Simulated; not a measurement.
Level of theory: DFT PBE, scalar-relativistic, plane waves, PAW, and for the lanthanide a 4f-in-core norm-conserving potential. All cells share a 690 eV cutoff and Γ-centred k meshes spaced at most about 0.3 Å⁻¹ (about 0.25 or finer for metals, 2π included). No spin polarisation.

These are static total energies at zero pressure.

Question: Order these relaxed structures of Sr₄TmSi by energy, lowest first, with the energy over the lowest of them.
A.

```cif
data_structure
_symmetry_space_group_name_H-M 'R-3m:H'
_symmetry_Int_Tables_number 166
_cell_length_a 5.7775
_cell_length_b 5.7775
_cell_length_c 26.0709
_cell_angle_alpha 90.000
_cell_angle_beta 90.000
_cell_angle_gamma 120.000
_cell_volume 753.65
loop_
_atom_site_label
_atom_site_type_symbol
_atom_site_symmetry_multiplicity
_atom_site_Wyckoff_symbol
_atom_site_fract_x
_atom_site_fract_y
_atom_site_fract_z
_atom_site_occupancy
Sr1 Sr 6 c 0.66667 0.33333 0.03843 1
Sr2 Sr 6 c 0.66667 0.33333 0.21520 1
Tm1 Tm 3 b 0.33333 0.66667 0.16667 1
Si1 Si 3 a 0.00000 0.00000 0.00000 1
```

B.

```cif
data_structure
_symmetry_space_group_name_H-M 'Cmmm'
_symmetry_Int_Tables_number 65
_cell_length_a 11.8293
_cell_length_b 12.5824
_cell_length_c 3.9115
_cell_angle_alpha 90.000
_cell_angle_beta 90.000
_cell_angle_gamma 90.000
_cell_volume 582.20
loop_
_atom_site_label
_atom_site_type_symbol
_atom_site_symmetry_multiplicity
_atom_site_Wyckoff_symbol
_atom_site_fract_x
_atom_site_fract_y
_atom_site_fract_z
_atom_site_occupancy
Sr1 Sr 4 g 0.70235 0.00000 0.00000 1
Sr2 Sr 4 j 0.50000 0.75114 0.50000 1
Tm1 Tm 2 a 0.00000 0.00000 0.00000 1
Si1 Si 2 c 0.50000 0.00000 0.50000 1
```

Answer: A (0 meV/atom), B (88 meV/atom). Forms: A R-3m; B Cmmm. Counting Sr or Tm atoms around Si (for each partner element, those within 1.25 times its shortest distance or 1.15 times the sum of covalent radii, where it is the nearest in units of that sum or under 1.3; a plus sign parts groups by distance over the sum of covalent radii): A has Si 2+6; B has Si 6. Both come from invented guesses. Even the lowest of the cells shown lies +0.17 eV/atom against the elements.

Cells relaxed within their symmetry can be saddle points. Some candidate types were left out of the draw beforehand, so a known form may be missing.

The lanthanide is trivalent by construction, without f bands, f moments or other valences. The reference runs of the other elements, and any phases without the lanthanide, used 420 eV, which shifts energies against them by under 10 meV/atom. The lanthanide's reference is the lowest of its hcp, dhcp and fcc cells.
